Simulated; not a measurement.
**MgO (001) on Fe(100): work function and capacitance**

Aim: how a film of MgO (001) changes the work function of Fe(100), and how thick it looks to a field.

Calculated with an electronic-structure code; plane-wave DFT, PBEsol, built-in PAW.

## (1) The starting structure

The cell holds 5 atoms: 5 Fe. Its edges and angles: a = 2.977 Å, b = 2.977 Å, c = 23.574 Å, α = 90.0°, β = 90.0°, γ = 90.0°. Vacuum lies along c.

## (2) The bare metal

The metal alone, strained to the film's lattice, gives the work function from which the change is counted. The dipole correction removes the false field that a one-sided slab makes across the periodic vacuum, so each face gets a flat vacuum level of its own.

Input file input.yaml:

```yaml
crystal:
  lattice:
    - [2.97691955, 0.0, 0.0]
    - [0.0, 2.97691955, 0.0]
    - [0.0, 0.0, 23.5744719083]
  atoms:
    - { symbol: Fe, position: [0.0, 0.0, 0.3817688912], spin: 2.5 }
    - { symbol: Fe, position: [0.5, 0.5, 0.4408844456], spin: 2.5 }
    - { symbol: Fe, position: [0.0, 0.0, 0.5], spin: 2.5 }
    - { symbol: Fe, position: [0.5, 0.5, 0.5591155544], spin: 2.5 }
    - { symbol: Fe, position: [0.0, 0.0, 0.6182311088], spin: 2.5 }
magnetization:
  spin_polarized: true
kpoints:
  mp_grid: { grid: [12, 12, 1] }
hamiltonian:
  xc: pbesol
scf:
  occupations: { method: fermi_dirac, width: 0.1 }
  convergence: { dr2_threshold: 1.0e-09 }
efield:
  axis: 3
  dipole_correction: true
  ramp_position: 0.97
  ramp_width: 0.06
relax:
  f_tol: 0.01
  max_steps: 90
  constraints: [{ sites: [0, 1] }]
output:
  write_potential: true
  write_density: true
  volumetric_format: npy
```

Command:

```sh
dft run input.yaml --threads 4 --pin off --max-ram 8192MiB --backend cpu --events-out ev --progress --plain --runs-dir out
```

Numbers of over 12 decimals in the logs are rounded to 6 here.

What it wrote:

```text
Engine: dft, aarch64-unknown-linux-gnu
Pseudopotentials: kind: paw
Pseudopotential: Fe, paw, valence charge 16, recommended cutoff 420 eV (normal), Fe.paw
Functional definition: PBEsol
  exchange = pbesol_x
  correlation = pbesol_c
Crystal: 5 atoms, lattice volume = 208.918 Å³
Basis set: ecut = 420 eV, 3979 PW (Γ), exchange–correlation on 40×40×320 points (8 copies of the dense FFT grid, shifted against one another)
Bands: 56, of which v1, the nominal top of the filled ones, is band 40 counted from 1 (39 counted from 0)
Symmetry: 8 space group operations
k-points: 28 of 144
Non-local potential: Fe, projectors of the file, l = 0: 3, l = 1: 2, l = 2: 3, l = 3: 1
PAW form: soft (Blöchl's): semilocal exchange-correlation on the pseudo side does not see the compensation charge
PAW frozen core: Fe, regenerated for the run's functional, and the local potential with it (the file was generated under x = pbe(κ = 0.804, μ = 0.219515), c = pbe(β = 0.066725))
PAW one-centre angular grid: Fe, 590 points (default); XC on 64 Gauss nodes
Initial density: superposition of atomic densities (neutral atoms: chi_scale 0, normalization atom)
Starting moments: Σ|m| = 12.5 μB on 5 of 5 sites
Initial wavefunctions: pseudopotential atomic-orbital guess
Functional: x = pbesol(κ = 0.804, μ = 0.123457), c = pbesol(β = 0.046)
SCF iter   1: F=—  HF=-22240.219113 eV  |F-HF|=—  |Δ(HF+E_count)|=         —  Δρ=4.48e-2 (↑1.76e-2 ↓4.48e-2)  dr2=1.32e1  dr2_m=1.22e0  M=12.807 μB ∫|m|=12.929 μB  β_m=1.00  ethr=3.10e-3  p=0.000 e·Å  D=9.50e-14 V/Å  ΔV_dip=-0.00 eV  dr2_dipole=3.43e-11  V_vac-E_F(+/−)=7.32/7.32 eV  ⟨swp⟩=10.8  Hψ=16054  notcnv=0  defer=46
Mixer restart at iter 1: flushing history
efield: sawtooth ramp at fractional position 0.9700 (set: `efield.ramp_position`, or a place that a band, a saddle search or an elastic batch's reference lends), width 0.0600; the density the first Hamiltonian is built on has a dipole p = 0.000 e·Å; the dipole correction subtracts the counter field D = 9.50e-14 V/Å, which shifts the + side's vacuum level by -0.00 eV against the − side's; the planar-averaged density in the ramp window peaks in size at 6.7e-6 e/Å³
preconditioner: auto → LDOS  [metal: Δε(μ)=0.024 eV  Ē_g=6.089 eV  σ=0.100 eV  W_gap=0.06  n_scr=44 (ndim 8)  ℏωp=16.2 eV  f_vac=0.616  D(μ)=6.95/eV (n_scr^D=54)]
spin=Collinear: LDOS preconditioning applied to the charge; magnetization (m = ρ↑ − ρ↓) channel mixes plain (no charge-response kernel on spin).
SCF iter   2: F=—  HF=-22238.079386 eV  |F-HF|=—  |Δ(HF+E_count)|=    2.14e0  Δρ=1.42e-2 (↑1.42e-2 ↓1.12e-2)  dr2=2.48e0  dr2_m=1.72e-1  M=13.162 μB ∫|m|=13.489 μB  β_m=0.36  ethr=3.10e-3  p=0.000 e·Å  D=1.56e-5 V/Å  ΔV_dip=-0.00 eV  dr2_dipole=9.73e-8  V_vac-E_F(+/−)=5.77/5.77 eV  ⟨swp⟩=3.1  Hψ=5814  notcnv=0  defer=134
density mixer auto → msr1: a metal under ldos (density of states about μ 2.83 of a free-electron gas's, 44 screened modes)
SCF iter   3: F=—  HF=-22239.399397 eV  |F-HF|=—  |Δ(HF+E_count)|=    1.32e0  Δρ=7.15e-3 (↑7.15e-3 ↓4.93e-3)  dr2=2.52e-1  dr2_m=3.95e-2  M=13.286 μB ∫|m|=13.698 μB  β_m=0.47  ethr=3.10e-3  p=0.000 e·Å  D=1.91e-5 V/Å  ΔV_dip=-0.00 eV  dr2_dipole=6.61e-8  V_vac-E_F(+/−)=4.65/4.65 eV  ⟨swp⟩=2.6  Hψ=4475  notcnv=0  defer=137
SCF iter   4: F=—  HF=-22240.409503 eV  |F-HF|=—  |Δ(HF+E_count)|=         —  Δρ=8.27e-3 (↑8.27e-3 ↓6.72e-3)  dr2=3.55e-2  dr2_m=9.83e-2  M=13.758 μB ∫|m|=14.240 μB  β_m=0.47  ethr=3.15e-4  p=0.000 e·Å  D=8.80e-6 V/Å  ΔV_dip=-0.00 eV  dr2_dipole=1.67e-8  V_vac-E_F(+/−)=3.96/3.96 eV  ⟨swp⟩=3.3  Hψ=5634  notcnv=0  defer=134
SCF iter   5: F=—  HF=-22240.564532 eV  |F-HF|=—  |Δ(HF+E_count)|=   1.55e-1  Δρ=3.83e-3 (↑3.83e-3 ↓3.29e-3)  dr2=1.44e-2  dr2_m=2.20e-2  M=13.736 μB ∫|m|=14.241 μB  β_m=0.66  ethr=4.44e-5  p=0.000 e·Å  D=1.07e-6 V/Å  ΔV_dip=-0.00 eV  dr2_dipole=6.53e-11  V_vac-E_F(+/−)=3.80/3.80 eV  ⟨swp⟩=2.8  Hψ=7090  notcnv=0  defer=144
SCF iter   6: F=—  HF=-22240.588226 eV  |F-HF|=—  |Δ(HF+E_count)|=   2.37e-2  Δρ=1.56e-3 (↑1.55e-3 ↓1.56e-3)  dr2=5.51e-3  dr2_m=3.18e-3  M=13.755 μB ∫|m|=14.267 μB  β_m=0.67  ethr=1.80e-5  p=-0.000 e·Å  D=-6.57e-7 V/Å  ΔV_dip=0.00 eV  dr2_dipole=8.91e-11  V_vac-E_F(+/−)=3.85/3.85 eV  ⟨swp⟩=2.5  Hψ=5888  notcnv=0  defer=143
SCF iter   7: F=—  HF=-22240.588158 eV  |F-HF|=—  |Δ(HF+E_count)|=   6.83e-5  Δρ=4.97e-4 (↑4.97e-4 ↓3.94e-4)  dr2=1.86e-4  dr2_m=3.19e-4  M=13.744 μB ∫|m|=14.260 μB  β_m=0.78  ethr=6.89e-6  p=-0.000 e·Å  D=-1.17e-6 V/Å  ΔV_dip=0.00 eV  dr2_dipole=3.04e-12  V_vac-E_F(+/−)=3.85/3.85 eV  ⟨swp⟩=2.2  Hψ=5163  notcnv=0  defer=143
SCF iter   8: F=—  HF=-22240.588476 eV  |F-HF|=—  |Δ(HF+E_count)|=   3.18e-4  Δρ=2.17e-4 (↑1.79e-4 ↓2.17e-4)  dr2=1.36e-4  dr2_m=3.28e-5  M=13.746 μB ∫|m|=14.265 μB  β_m=0.87  ethr=2.33e-7  p=-0.000 e·Å  D=-3.34e-7 V/Å  ΔV_dip=0.00 eV  dr2_dipole=3.95e-11  V_vac-E_F(+/−)=3.85/3.85 eV  ⟨swp⟩=3.0  Hψ=6204  notcnv=0  defer=143
SCF iter   9: F=—  HF=-22240.588510 eV  |F-HF|=—  |Δ(HF+E_count)|=   3.44e-5  Δρ=6.77e-5 (↑6.77e-5 ↓6.57e-5)  dr2=2.20e-5  dr2_m=4.33e-6  M=13.748 μB ∫|m|=14.267 μB  β_m=0.91  ethr=1.70e-7  p=-0.000 e·Å  D=-1.72e-7 V/Å  ΔV_dip=0.00 eV  dr2_dipole=2.55e-14  V_vac-E_F(+/−)=3.86/3.86 eV  ⟨swp⟩=2.0  Hψ=5467  notcnv=0  defer=143
SCF iter  10: F=—  HF=-22240.588511 eV  |F-HF|=—  |Δ(HF+E_count)|=   6.46e-7  Δρ=5.28e-5 (↑5.28e-5 ↓1.77e-5)  dr2=5.14e-6  dr2_m=1.20e-6  M=13.748 μB ∫|m|=14.267 μB  β_m=0.74  ethr=2.75e-8  p=0.000 e·Å  D=9.97e-8 V/Å  ΔV_dip=-0.00 eV  dr2_dipole=9.20e-12  V_vac-E_F(+/−)=3.86/3.86 eV  ⟨swp⟩=2.9  Hψ=5832  notcnv=0  defer=143
SCF iter  11: F=—  HF=-22240.588510 eV  |F-HF|=—  |Δ(HF+E_count)|=   1.04e-6  Δρ=2.11e-5 (↑2.11e-5 ↓1.79e-5)  dr2=1.04e-6  dr2_m=4.04e-7  M=13.748 μB ∫|m|=14.267 μB  β_m=0.71  ethr=6.43e-9  p=-0.000 e·Å  D=-9.54e-9 V/Å  ΔV_dip=0.00 eV  dr2_dipole=3.68e-13  V_vac-E_F(+/−)=3.86/3.86 eV  ⟨swp⟩=2.1  Hψ=4855  notcnv=0  defer=143
SCF iter  12: F=—  HF=-22240.588509 eV  |F-HF|=—  |Δ(HF+E_count)|=   2.62e-7  Δρ=5.78e-6 (↑5.78e-6 ↓4.40e-6)  dr2=8.43e-8  dr2_m=2.95e-8  M=13.748 μB ∫|m|=14.267 μB  β_m=0.82  ethr=1.30e-9  p=0.000 e·Å  D=3.37e-8 V/Å  ΔV_dip=-0.00 eV  dr2_dipole=6.79e-13  V_vac-E_F(+/−)=3.86/3.86 eV  ⟨swp⟩=2.8  Hψ=6032  notcnv=0  defer=143
SCF iter  13: F=—  HF=-22240.588509 eV  |F-HF|=—  |Δ(HF+E_count)|=   7.11e-8  Δρ=2.14e-6 (↑2.14e-6 ↓1.56e-6)  dr2=1.98e-8  dr2_m=6.84e-10  M=13.748 μB ∫|m|=14.267 μB  β_m=0.75  ethr=1.05e-10  p=-0.000 e·Å  D=-1.85e-9 V/Å  ΔV_dip=0.00 eV  dr2_dipole=3.76e-14  V_vac-E_F(+/−)=3.86/3.86 eV  ⟨swp⟩=2.4  Hψ=4693  notcnv=0  defer=143
[...]
preconditioner: auto → LDOS  [metal: Δε(μ)=0.013 eV  Ē_g=5.768 eV  σ=0.100 eV  W_gap=0.03  n_scr=10 (ndim 8)  ℏωp=16.2 eV  f_vac=0.641  D(μ)=4.80/eV (n_scr^D=14)]
spin=Collinear: LDOS preconditioning applied to the charge; magnetization (m = ρ↑ − ρ↓) channel mixes plain (no charge-response kernel on spin).
SCF iter   2: F=—  HF=-22240.747045 eV  |F-HF|=—  |Δ(HF+E_count)|=   1.03e-4  Δρ=1.23e-4 (↑1.23e-4 ↓1.20e-4)  dr2=2.32e-4  dr2_m=2.53e-6  M=13.452 μB ∫|m|=13.901 μB  β_m=0.31  ethr=8.40e-7  p=-0.007 e·Å  D=-6.49e-3 V/Å  ΔV_dip=0.15 eV  dr2_dipole=5.75e-5  V_vac-E_F(+/−)=4.04/3.89 eV  ⟨swp⟩=2.0  Hψ=4618  notcnv=0  defer=151
density mixer auto → msr1: a metal under ldos (density of states about μ 2.46 of a free-electron gas's, 44 screened modes)
SCF iter   3: F=—  HF=-22240.747047 eV  |F-HF|=—  |Δ(HF+E_count)|=   1.96e-6  Δρ=1.08e-4 (↑1.08e-4 ↓5.88e-5)  dr2=7.59e-5  dr2_m=5.29e-6  M=13.453 μB ∫|m|=13.902 μB  β_m=0.57  ethr=2.90e-7  p=-0.007 e·Å  D=-6.49e-3 V/Å  ΔV_dip=0.15 eV  dr2_dipole=1.50e-5  V_vac-E_F(+/−)=4.04/3.89 eV  ⟨swp⟩=1.2  Hψ=3179  notcnv=0  defer=151
SCF iter   4: F=—  HF=-22240.747066 eV  |F-HF|=—  |Δ(HF+E_count)|=   1.90e-5  Δρ=2.86e-5 (↑2.86e-5 ↓2.63e-5)  dr2=1.36e-5  dr2_m=7.90e-7  M=13.453 μB ∫|m|=13.902 μB  β_m=0.63  ethr=9.49e-8  p=-0.007 e·Å  D=-6.23e-3 V/Å  ΔV_dip=0.15 eV  dr2_dipole=2.42e-6  V_vac-E_F(+/−)=4.04/3.89 eV  ⟨swp⟩=2.1  Hψ=4090  notcnv=0  defer=151
SCF iter   5: F=—  HF=-22240.747071 eV  |F-HF|=—  |Δ(HF+E_count)|=   5.02e-6  Δρ=3.61e-5 (↑3.61e-5 ↓1.35e-5)  dr2=1.50e-6  dr2_m=9.37e-7  M=13.453 μB ∫|m|=13.903 μB  β_m=0.61  ethr=1.70e-8  p=-0.007 e·Å  D=-6.16e-3 V/Å  ΔV_dip=0.15 eV  dr2_dipole=1.15e-7  V_vac-E_F(+/−)=4.03/3.89 eV  ⟨swp⟩=2.1  Hψ=4549  notcnv=0  defer=151
SCF iter   6: F=—  HF=-22240.747072 eV  |F-HF|=—  |Δ(HF+E_count)|=   5.31e-7  Δρ=6.89e-6 (↑6.89e-6 ↓6.44e-6)  dr2=1.32e-7  dr2_m=6.99e-8  M=13.453 μB ∫|m|=13.902 μB  β_m=0.70  ethr=1.87e-9  p=-0.007 e·Å  D=-6.14e-3 V/Å  ΔV_dip=0.14 eV  dr2_dipole=2.19e-8  V_vac-E_F(+/−)=4.03/3.89 eV  ⟨swp⟩=3.2  Hψ=6040  notcnv=0  defer=151
SCF iter   7: F=—  HF=-22240.747072 eV  |F-HF|=—  |Δ(HF+E_count)|=   2.67e-7  Δρ=6.10e-6 (↑6.10e-6 ↓2.45e-6)  dr2=5.97e-8  dr2_m=2.94e-8  M=13.453 μB ∫|m|=13.903 μB  β_m=0.77  ethr=1.65e-10  p=-0.007 e·Å  D=-6.14e-3 V/Å  ΔV_dip=0.14 eV  dr2_dipole=4.73e-9  V_vac-E_F(+/−)=4.03/3.89 eV  ⟨swp⟩=2.3  Hψ=4898  notcnv=0  defer=151
SCF iter   8: F=—  HF=-22240.747072 eV  |F-HF|=—  |Δ(HF+E_count)|=   3.18e-8  Δρ=2.85e-6 (↑2.85e-6 ↓1.19e-6)  dr2=2.29e-8  dr2_m=3.95e-9  M=13.453 μB ∫|m|=13.903 μB  β_m=0.70  ethr=7.47e-11  p=-0.007 e·Å  D=-6.13e-3 V/Å  ΔV_dip=0.14 eV  dr2_dipole=2.19e-9  V_vac-E_F(+/−)=4.03/3.89 eV  ⟨swp⟩=2.2  Hψ=4922  notcnv=0  defer=151
SCF iter   9: F=—  HF=-22240.747072 eV  |F-HF|=—  |Δ(HF+E_count)|=   1.24e-9  Δρ=1.45e-6 (↑1.45e-6 ↓6.72e-7)  dr2=6.87e-9  dr2_m=6.43e-10  M=13.453 μB ∫|m|=13.903 μB  β_m=0.58  ethr=2.87e-11  p=-0.007 e·Å  D=-6.13e-3 V/Å  ΔV_dip=0.14 eV  dr2_dipole=6.10e-11  V_vac-E_F(+/−)=4.03/3.89 eV  ⟨swp⟩=2.3  Hψ=5308  notcnv=0  defer=151
SCF iter  10: F=—  HF=-22240.747072 eV  |F-HF|=—  |Δ(HF+E_count)|=  9.57e-10  Δρ=4.07e-7 (↑4.07e-7 ↓2.38e-7)  dr2=4.34e-10  dr2_m=1.17e-10  M=13.453 μB ∫|m|=13.903 μB  β_m=0.71  ethr=8.59e-12  p=-0.007 e·Å  D=-6.13e-3 V/Å  ΔV_dip=0.14 eV  dr2_dipole=1.44e-11  V_vac-E_F(+/−)=4.03/3.89 eV  ⟨swp⟩=2.7  Hψ=5071  notcnv=0  defer=151
SCF iter  11: F=-22240.747072 eV  HF=-22240.747072 eV  |F-HF|=7.28e-12  |Δ(HF+E_count)|=   1.20e-9  Δρ=2.34e-7 (↑2.34e-7 ↓2.20e-7)  dr2=3.70e-10  dr2_m=5.66e-12  M=13.453 μB ∫|m|=13.903 μB  ethr=1.00e-12  p=-0.007 e·Å  D=-6.13e-3 V/Å  ΔV_dip=0.14 eV  dr2_dipole=7.82e-12  V_vac-E_F(+/−)=4.03/3.89 eV  ⟨swp⟩=5.7  Hψ=16961  notcnv=0
SCF 4 converged in 11 iterations: F = -22240.747072 eV  dr2 = 3.70e-10
relax step   4: F+E_penalty+E_count = -22240.74707218 eV  Δ(F+E_penalty+E_count) = -2.862e-4 eV  max|allowed force component| = 3.607e-3 eV/Å  Δτ_max = 0.0091 Å  (11 SCF iters, accepted)
NSCF: frozen V_eff on 28 k-points
the band table was solved once a step of the walk had ended and its energy, with any forces and stress, was formed, with the checks that follow a solve (16375 applications of the Hamiltonian). They found nothing against the state; the energy, forces and stress were not computed again (output.eigenvalues in the input reference)
WARN: The output density's exchange-correlation potential varies sharply where the density is thin. Do not read a vacuum level from v_tot or v_xc, or from such a field of the output density. On a cell that repeats whose density bears no net charge and no dipole along the vacuum's axis use v_es (v_loc + v_h of the components); under efield.dipole_correction with no amplitude use v_es + v_field, which holds any externa [...]
SCF converged after 11 iterations
Magnetization: 13.4531 μB (46.7266 up, 33.2734 down)
Absolute magnetization: 13.9028 μB (∫|ρ↑−ρ↓|, with the PAW one-centre terms)
Spin contamination: 0.2066 ħ² per cell (⟨S²⟩ above its minimum at these occupations)
Per-site moments (μB) at R_I (Å): [(3.022188, 1.041364), (2.439495, 1.020516), (2.532929, 1.020516), (2.345753, 0.999414), (2.904184, 0.999414)]
Free energy (F): -22240.747072 eV
Harris-Foulkes:  -22240.747072 eV  (|F-HF|=7.28e-12)
Internal energy: -22240.582198 eV  (E = F + TS)
E sigma→0 (E₀):  -22240.664635 eV
Entropy (-TS):   -0.164874 eV (-32.975 meV/atom)
Fermi energy:    2.281528 eV
Dipole field:    D = -0.006131 V/Å  (p = -0.007079 e·Å, saw-weighted, corrected)
Work function:   Φ+ = 4.0321 eV   Φ− = 3.8876 eV
Levels:          The Fermi level and band energies are counted from a zero that moves with the ramp; work functions are not
--- Per-component energies (eV) ---
  E_band       = -2355.991827
  E_kinetic    = 1738.815368
  E_local      = -144805.901362  (includes V_loc(G=0)·N_el)
  E_nonlocal   = 1117.051127
  E_hartree    = 70921.789367
  E_xc         = -576.604378
  E_vxc        = -745.139291  (∫ρ·V_xc dr)
  E_paw        = -6685.251400  (= ΣΔE_a)
  E_vpaw       = -1504.353339  (= ΣTr[D̂ρ^β])
  E_aug_tail   = 0.004163  (compensation charges beyond the density's cutoff)
  E_efield     = 0.000022  (sawtooth field / dipole correction)
  E_vefield    = -0.050897  (∫n·V_field dr)
  E_ewald      = 56048.618887
  E_core_change = 0.896008  (= ΣΔE_core)
  E_smearing   = -0.164874  (= −TS)
  E_closure    = -0.000000  (closes the sum)
  Σ components = -22240.747072   (vs F -22240.747072, Δ=0.00e0)
--- Forces (eV/Å), atoms counted from 1 ---
  atom   1  Fe     0.00000000     0.00000000     1.00086477
  atom   2  Fe     0.00000000     0.00000000    -1.00083331
  atom   3  Fe     0.00000000     0.00000000    -0.00360744
  atom   4  Fe     0.00000000     0.00000000     0.00194930
  atom   5  Fe     0.00000000     0.00000000     0.00162282
  max |Σ_I F_I| component: 3.85e-6 eV/Å
--- Band table (eV; the first three rows and the last of 56) ---
  k-point 0 ↑: bands = [... 36 lower, 0.2857, 0.3627, 0.4532, 0.5951, 0.6180, 0.6180, 1.0975, 1.3425, ... 12 higher]
  k-point 1 ↑: bands = [... 36 lower, 0.2879, 0.3396, 0.4478, 0.5620, 0.6599, 0.9318, 1.1011, 1.3424, ... 12 higher]
  k-point 2 ↑: bands = [... 36 lower, 0.4272, 0.4803, 0.5684, 0.7292, 0.8347, 1.0933, 1.1508, 1.3101, ... 12 higher]
  k-point 27 ↓: bands = [... 36 lower, 3.4811, 3.4811, 3.8592, 3.9548, 4.0073, 4.0106, 4.0235, 4.0329, ... 12 higher]
--- Relaxed structure (4 steps of the walk, 4 accepted, 0 SCFs on fresh bases) ---
  F+E_penalty+E_count = -22240.74707218 eV   max|allowed force component| = 3.607e-3 eV/Å
  atoms:
    - { symbol: Fe, position: [0.0, 0.0, 0.3817688912] }
    - { symbol: Fe, position: [0.5, 0.5, 0.440884] }
    - { symbol: Fe, position: [0, 0.0, 0.496021] }
    - { symbol: Fe, position: [0.5, 0.5, 0.554206] }
    - { symbol: Fe, position: [0, 0.0, 0.605092] }
```

Elapsed: 98 s, on 4 threads of Arm Neoverse V1, shared host; peak memory 0.81 GiB.

Relaxation path:

| step | energy less that of the first step (eV) | largest force component (eV/Å) |
| --- | --- | --- |
| 1 | 0.0000 | 1.1272 |
| 2 | -0.1317 | 0.5085 |
| 3 | -0.1583 | 0.0538 |
| 4 | -0.1586 | 0.0036 |

The run keeps the 8 symmetry operations that it works with, so distortions that break them were not tested.

The atoms that moved most (Å):

| atom | dx | dy | dz | length |
| --- | --- | --- | --- | --- |
| Fe5 | 0.000 | 0.000 | -0.310 | 0.310 |
| Fe4 | 0.000 | 0.000 | -0.116 | 0.116 |
| Fe3 | 0.000 | 0.000 | -0.094 | 0.094 |

Final coordinates:

```xyz
5
Lattice="2.9769 0.0000 0.0000 0.0000 2.9769 0.0000 0.0000 0.0000 23.5745" Properties=species:S:1:pos:R:3
Fe    0.0000    0.0000    9.0000
Fe    1.4885    1.4885   10.3936
Fe    0.0000    0.0000   11.6934
Fe    1.4885    1.4885   13.0651
Fe    0.0000    0.0000   14.2647
```

Numbers from this step:

| Property | Result |
| --- | --- |
| energy at zero smearing | -22240.6646 eV |
| total moment | 13.45 μB |
| site moments | 3.022, 2.439, 2.533, 2.346, 2.904 μB |
| work function, upper face | 4.032 eV |
| work function, lower face | 3.888 eV |
| dipole along the normal | -0.007079 e·Å |
| step between the vacuum levels | 0.1445 eV |

Running mean over 1.394 and then 2.105 Å of the planar mean; the ramp of the sawtooth is left out. Electron's electrostatic potential energy less the Fermi level against z:

| z (Å) | electron's electrostatic potential energy less the Fermi level (eV) |
| --- | --- |
| 3.0 | 3.89 |
| 3.5 | 3.89 |
| 4.0 | 3.89 |
| 4.5 | 3.89 |
| 5.0 | 3.88 |
| 5.5 | 3.86 |
| 6.0 | 3.80 |
| 6.5 | 3.61 |
| 7.0 | 2.92 |
| 7.5 | 1.23 |
| 8.0 | -1.39 |
| 8.5 | -4.27 |
| 9.0 | -6.81 |
| 9.5 | -8.45 |
| 10.0 | -9.19 |
| 10.5 | -9.43 |
| 11.0 | -9.51 |
| 11.5 | -9.53 |
| 12.0 | -9.49 |
| 12.5 | -9.64 |
| 13.0 | -9.92 |
| 13.5 | -9.82 |
| 14.0 | -8.73 |
| 14.5 | -6.30 |
| 15.0 | -3.08 |
| 15.5 | 0.0329 |
| 16.0 | 2.33 |
| 16.5 | 3.51 |
| 17.0 | 3.88 |
| 17.5 | 3.99 |
| 18.0 | 4.02 |
| 18.5 | 4.03 |
| 19.0 | 4.03 |
| 19.5 | 4.03 |
| 20.0 | 4.03 |
| 20.5 | 4.03 |

Site moment by atom:

| atom | site moment (μB) |
| --- | --- |
| Fe1 | 3.02 |
| Fe2 | 2.44 |
| Fe3 | 2.53 |
| Fe4 | 2.35 |
| Fe5 | 2.90 |

The relaxation took 4 steps and lowered the energy by 0.16 eV; the largest force on the free atoms ends at 0.0036 eV/Å.

The work function of the upper face is 4.03 eV.

(Part 1 of 5 ends here.)

[Logs are printed without paths, hosts, clocks, repeated set-up lines and the standing remarks that a program may print on its own settings, such as how far it seeks lower states.]

[Hosts, paths, dates, database ids (printed as entryN), source tags and the programs' standing remarks are cut or masked in the printed files.]

[Maps of the electrostatic potential energy from the program leave out the sawtooth potential of an applied field or a dipole correction, so their vacuum need not be flat; planar profiles and work functions include it.]
